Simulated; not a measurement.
Input

```yaml
crystal:
  lattice:
    - [14.0, 0.0, 0.0]
    - [0.0, 14.4, 0.0]
    - [0.0, 0.0, 14.8]
  atoms:
    - { symbol: Nd, position: [0.5, 0.5, 0.5], spin: 4.001 }
  symmetry: { detect: false, time_reversal: true }
hamiltonian:
  xc: r2scan
  pseudopotentials:
    kind: paw
    paw:
      Nd: "pseudopotentials/Nd.paw"
basis:
  ecutwfc: 500
  fft_grid_basis: typed
kpoints:
  mp_grid: { grid: [1, 1, 1], shift: [0, 0, 0] }
magnetization:
  spin_polarized: true
scf:
  occupations: { method: fermi_dirac, width: 0.01 }
```

Output

```
band count auto-derived: 16 (N_el = 14.0; filled up to band 7; 14 by the electrons, moments and atoms)
Engine: dft, aarch64-unknown-linux-gnu
Pseudopotentials: kind: paw
Pseudopotential: Nd, paw, valence charge 14, recommended cutoff 500 eV (meta_gga) 
Functional definition: r2SCAN
  parameter k0 = 0.174
  parameter k1 = 0.065
  parameter a1 = 4.9479
  exchange = r2scan_x(k0 = k0, k1 = k1, a1 = a1)
  correlation = r2scan_c
Crystal: 1 atoms, lattice volume = 2983.680 Å³
Basis set: ecut = 500 eV, 75747 PW (Γ), exchange–correlation on 432×432×432 points (64 copies of the dense FFT grid, shifted against one another)
Bands: 16, of which v1, the nominal top of the filled ones, is band 7 counted from 1 (6 counted from 0)
Symmetry: 1 space group operations
k-points: 1
Non-local potential: Nd, projectors of the file, l = 0: 3, l = 1: 2, l = 2: 2, l = 3: 3
PAW form: soft (Blöchl's): semilocal exchange-correlation on the pseudo side does not see the compensation charge
PAW frozen core: Nd, regenerated for the run's functional (the file was generated under x = pbe(κ = 0.804, μ = 0.2195149727645171), c = pbe(β = 0.06672455060314922))
PAW one-centre angular grid: Nd, 2702 points (default); XC on 224 Gauss nodes
Initial density: superposition of atomic densities (neutral atoms: chi_scale 0, normalization atom)
Starting moments: Σ|m| = 4.001 μB on 1 of 1 site
Initial wavefunctions: pseudopotential atomic-orbital guess
Functional: x = r2scan, c = r2scan; τ floored in thin density (d = 2e-4 eV/Å³)
SCF iter   1: F=—  HF=-7337.660711 eV  |F-HF|=—  |Δ(HF+E_count)|=         —  Δρ=9.12e-3 (↑9.12e-3 ↓5.83e-3)  dr2=4.48e-1  dr2_τ=1.92e-3  dr2_m=1.48e0  M=4.000 μB ∫|m|=4.061 μB  β_m=1.00  ethr=3.10e-3  ⟨swp⟩=7.0  Hψ=424  notcnv=0  defer=1
Mixer restart at iter 1: flushing history
automatic band count: the SCF goes on with 22 bands, as 16 were too few: the levels above may hold too much charge
spin=Collinear: Resta preconditioning applied to the charge; magnetization (m = ρ↑ − ρ↓) channel mixes plain (no charge-response kernel on spin).
SCF iter   2: F=—  HF=-7339.240842 eV  |F-HF|=—  |Δ(HF+E_count)|=         —  Δρ=3.87e-3 (↑3.87e-3 ↓1.01e-3)  dr2=2.53e-1  dr2_τ=8.59e-3  dr2_m=8.33e-2  M=4.000 μB ∫|m|=4.073 μB  β_m=1.00  ethr=3.10e-3  ⟨swp⟩=4.0  Hψ=115  notcnv=0  defer=11
Mixer restart at iter 2: flushing history
...
SCF iter  29: F=—  HF=-7342.577179 eV  |F-HF|=—  |Δ(HF+E_count)|=   1.17e-6  Δρ=2.10e-6 (↑2.10e-6 ↓1.65e-6)  dr2=5.89e-8  dr2_τ=9.18e-10  dr2_m=6.86e-8  M=4.000 μB ∫|m|=4.220 μB  β_m=1.00  ethr=4.76e-10  ⟨swp⟩=24.0  Hψ=653  notcnv=0  κ⁻¹=1.9e-4(r=8)
SCF iter  30: F=—  HF=-7342.577184 eV  |F-HF|=—  |Δ(HF+E_count)|=   4.98e-6  Δρ=2.09e-6 (↑2.09e-6 ↓1.53e-6)  dr2=5.19e-8  dr2_τ=8.59e-10  dr2_m=5.64e-8  M=4.000 μB ∫|m|=4.216 μB  β_m=1.00  ethr=4.21e-10  ⟨swp⟩=5.0  Hψ=91  notcnv=0  κ⁻¹=3.0e-5(r=8)
SCF iter  31: F=—  HF=-7342.577193 eV  |F-HF|=—  |Δ(HF+E_count)|=   8.84e-6  Δρ=1.92e-6 (↑1.92e-6 ↓1.33e-6)  dr2=4.26e-8  dr2_τ=7.69e-10  dr2_m=3.68e-8  M=4.000 μB ∫|m|=4.210 μB  β_m=1.00  ethr=3.71e-10  ⟨swp⟩=5.0  Hψ=93  notcnv=0  defer=14  κ⁻¹=2.4e-5(r=8)
SCF iter  32: F=—  HF=-7342.577201 eV  |F-HF|=—  |Δ(HF+E_count)|=   8.58e-6  Δρ=1.61e-6 (↑1.61e-6 ↓1.08e-6)  dr2=3.07e-8  dr2_τ=5.85e-10  dr2_m=1.96e-8  M=4.000 μB ∫|m|=4.202 μB  β_m=1.00  ethr=3.04e-10  ⟨swp⟩=5.0  Hψ=96  notcnv=0  defer=14  κ⁻¹=3.5e-5(r=8)
SCF iter  33: F=—  HF=-7342.577208 eV  |F-HF|=—  |Δ(HF+E_count)|=   7.06e-6  Δρ=1.02e-6 (↑1.02e-6 ↓6.67e-7)  dr2=1.28e-8  dr2_τ=2.40e-10  dr2_m=6.15e-9  M=4.000 μB ∫|m|=4.192 μB  β_m=1.00  ethr=2.19e-10  ⟨swp⟩=5.0  Hψ=107  notcnv=0  defer=16  κ⁻¹=5.2e-4(r=8)
SCF iter  34: F=-7342.577211 eV  HF=-7342.577211 eV  |F-HF|=4.93e-8  |Δ(HF+E_count)|=   2.56e-6  Δρ=6.08e-7 (↑6.08e-7 ↓3.63e-7)  dr2=6.33e-9  dr2_τ=8.14e-11  dr2_m=2.65e-9  M=4.000 μB ∫|m|=4.186 μB  ethr=9.13e-11  ⟨swp⟩=1.0  Hψ=144  notcnv=0
SCF 1 converged in 34 iterations: F = -7342.577211 eV  dr2 = 6.33e-9
WARN: iteration 34: the free energy's least curvature, by which a run leaves a close that is no minimum, was not read, or the SCF from beside it or across a barrier not made, at this close: the run had been asked to end by then. Run the deck again, in a run directory of its own, to have that done
this state was not tested for a lower state beside it, because the mixer in use, unlike msr1, does not test its closes by its own steps (another_mixer; see scf.mixing.algorithm and scf.lower_state_search)
SCF converged after 34 iterations
Magnetization: 4.0000 μB (9.0000 up, 5.0000 down)
Absolute magnetization: 4.1808 μB (∫|ρ↑−ρ↓|, with the PAW one-centre terms)
Spin contamination: 0.0244 ħ² per cell (⟨S²⟩ above its minimum at these occupations)
Per-site moments (μB) at R_I (Å): [(4.000543747859705, 5.775)]
Free energy (F): -7342.577211 eV
Harris-Foulkes:  -7342.577211 eV  (|F-HF|=4.93e-8)
Internal energy: -7342.577211 eV  (E = F + TS)
E sigma→0 (E₀):  -7342.577211 eV
Fermi energy:    -2.428523 eV
--- Per-component energies (eV) ---
  E_band       = -234.620960
  E_kinetic    = 331.532231
  E_local      = -2498.908590  (includes V_loc(G=0)·N_el)
  E_nonlocal   = 85.409077
  E_hartree    = 1062.209566
  E_xc         = -199.554852
  E_vxc        = -246.123645  (∫ρ·V_xc dr)
  E_paw        = -5845.504017  (= ΣΔE_a)
  E_vpaw       = -44.791898  (= ΣTr[D̂ρ^β])
  E_aug_tail   = -0.000000  (compensation charges beyond the density's cutoff)
  E_vtau       = 13.842521  (kinetic-family band-sum trace: ∫τ·v_τ [+ j·A + Jᵃ·Aᵃ] dr)
  E_ewald      = -277.901696
  E_core_change = 0.141069  (= ΣΔE_core)
  E_smearing   = -0.000000  (= −TS)
  E_closure    = -0.000000  (closes the sum)
  Σ components = -7342.577211   (vs F -7342.577211, Δ=0.00e0)
--- Band table (eV) ---
  k-point 0 ↑: bands = ["-41.9898", "-23.0304", "-23.0293", "-23.0240", "-3.4215", "-3.0730", "-3.0718", "-3.0713", "-3.0709", "-1.7943", "-1.7896", "-1.7124", "-1.7022", "-1.6707", "-0.9614", "-0.9322", "-0.8166", "-0.2731", "-0.2703", "-0.2696", "0.2466", "0.8468"]
  k-point 0 ↓: bands = ["-39.9744", "-21.5726", "-21.5663", "-21.5619", "-3.1637", "-1.2367", "-1.2197", "-1.1947", "-1.1144", "-1.1121", "-0.9848", "-0.8897", "-0.8633", "0.2088", "0.8156", "0.8436", "0.8459", "0.8482", "0.8548", "1.0124", "1.0439", "1.0811"]
Error: SIGTERM received: cancelled ahead of the end of the searches for a lower state and the checks behind the self-consistent cycle: the result that stood is reported, with what was made of it, and may lie above the state on which the run would have ended. A resume of goes on from the state saved last, or from a result that was left at `state.next`, and makes the searches and checks that nothing else bars: give the resume the same folder of runs
Name the folder of runs with --runs-dir
```

The calculation hadn't finished when its time ran out.

Open f shells have many self-consistent states, so the state found may not be the lowest.

The run behind this was stopped at its time limit after 14 min of wall time on 4 threads of Arm Neoverse V2, with a peak memory of 5.8 GiB. Launch command: `dft run input.yaml --threads 4 --pin off --max-ram 10240MiB --backend cpu --events-out ev --progress --plain --runs-dir out`. The host was shared, and the program was a development build.
